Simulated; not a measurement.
(100) slab cut from the bulk of GdRh, 15 Å of vacuum:

```
CELL_PARAMETERS angstrom
3.46329 0.00000 0.00000
0.00000 3.46329 0.00000
0.00000 0.00000 23.65823
ATOMIC_POSITIONS crystal
Rh 0.50000 0.50000 0.31701
Gd 0.00000 0.00000 0.39021
Rh 0.50000 0.50000 0.46340
Gd 0.00000 0.00000 0.53660
Rh 0.50000 0.50000 0.60979
Gd 0.00000 0.00000 0.68299
```

All numbers below come from DFT PBE, scalar-relativistic, plane waves, PAW. Cutoff 420 eV; k points 10×10×1 on the computed 6-atom cell (Γ-centred); Gaussian smearing, width 0.10 eV; collinear spin with starting moments -0.1 7.7 -0.1 7.7 -0.1 7.7 μB. A dipole correction removes the field between periodic images along c.

This base run converges in 23 iterations with a largest force of 1.546 eV/Å and a work function of 3.50 eV on the top face.

Settings are then changed, some of them on purpose to poor values; changes count from the base run, and γ keeps the base's bulk energy.

**Question.** What happens with occupations cold 0.2 eV?

**Answer.** It converges in 22 iterations; ΔE at zero smearing (meV/atom) -0.1, Δγ (J/m²) 0.000, Δφ top (eV) +0.02, largest force (eV/Å) 1.555.

**Question.** What happens with occupations methfessel-paxton 0.2 eV?

**Answer.** It converges in 35 iterations; ΔE at zero smearing (meV/atom) +0.2, Δγ (J/m²) +0.001, Δφ top (eV) +0.04, largest force (eV/Å) 1.547.

**Question.** What happens with cutoff 700 eV?

**Answer.** It converges in 21 iterations; ΔE at zero smearing (meV/atom) -2.2, Δφ top (eV) 0.00, largest force (eV/Å) 1.546.

Settings at which electrons spill into the vacuum are left out.

The state reached may not be the lowest one. Spin-orbit coupling is left out, which matters for the bands of heavy elements. Without a Hubbard U the f levels lie too near the Fermi level, so gaps, band edges and the localisation of f electrons are unreliable. The CsCl structure is a prototype's; whether GdRh takes it wasn't checked.

Wall times: PBE cell relaxation (2 atoms), 23 s; PBE single point (4 runs, 6 atoms), 58 s to 2 min each. They ran on 2 threads of Intel Xeon Platinum 8488C (Sapphire Rapids). Launch command: `dft run input.yaml --threads 2 --pin off --max-ram 5632MiB --backend cpu --events-out ev --progress --plain --runs-dir out`. The times give a sense of scale, and aren't a controlled comparison. The hosts were shared, so the times are rough. The program was a development build.
